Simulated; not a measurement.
A crystal relaxed with r2SCAN in a plane-wave code has space group R3m:H (No. 160) and a = 4.647 Å, c = 22.709 Å.

| atom | site | x | y | z |
| --- | --- | --- | --- | --- |
| Xx | 3a | 0.6667 | 0.3333 | 0.3330 |
| Hg | 3a | 0.3333 | 0.6667 | 0.1667 |
| Te | 3a | 0.3333 | 0.6667 | 0.2921 |
| Te | 3a | 0.0000 | 0.0000 | 0.1249 |

The r2SCAN gap is direct at Γ: 0.15 eV. The HSE06 gap is direct at Γ: 0.55 eV. Meshes: r2SCAN 6×6×6, HSE06 4×4×4.

Q: Which element is Xx?
A. Cd
B. Zn
C. Mg

A: A. Xx is Cd: CdHgTe2 as one 4-atom ordering (R3m) on the zincblende lattice. Around Cd lie 4 Te at 2.84 Å; around Hg lie 4 Te at 2.85 Å; around Te lie 3 Cd at 2.84 Å and 1 Hg at 2.85 Å; around Te lie 1 Cd at 2.84 Å and 3 Hg at 2.85 Å.

All values are calculated for a non-magnetic cell, which may be hypothetical.

Spin-orbit coupling is left out; in compounds of Pb, Bi, Tl or Hg it can lower a gap by up to about 1 eV, split its edges or invert the bands.

Run times: 5 timed runs behind this (inputs of 4 atoms) took 27 s to 6.3 min of wall time each (median 44 s), on 2 threads of Arm Neoverse V1. The hosts were shared, and the program was a development build.
